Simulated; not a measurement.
Here is a calculation.

input.yaml

```yaml
crystal:
  lattice:
    - [0.0, 2.87302816, 2.87302816]
    - [2.87302816, 0.0, 2.87302816]
    - [2.87302816, 2.87302816, 0.0]
  atoms:
    - { symbol: Te, position: [0.75, 0.75, 0.75] }
    - { symbol: Pt, position: [0.0, 0.0, 0.0] }
hamiltonian:
  xc: pbe
  pseudopotentials: { kind: paw }
kpoints:
  mp_grid: { grid: [8, 8, 8] }
scf:
  occupations: { method: gaussian, width: 0.03 }
output:
  forces: true
  stress: true
  eigenvalues: true
```

Potentials or basis: built-in PAW.

Launch:

```sh
$ dft run input.yaml --threads 2 --pin off --max-ram 5632MiB --backend cpu --events-out ev --progress --plain --runs-dir out
```

(1) Predict the band gap on the k mesh.

(2) Predict the pressure.

## Answers

(1) none (metal or under the smearing width).

(2) 18.2 GPa.

Caveat: so large a pressure means that the cell lies far from this level's equilibrium, or that cutoff or potentials fall short.

Time and hardware: the PBE single point behind this (2 atoms in its input) took 2 s on 2 threads of Intel Xeon at 2.7 GHz, with a peak memory of 0.37 GiB. The host was shared with other jobs. The program was a development build.
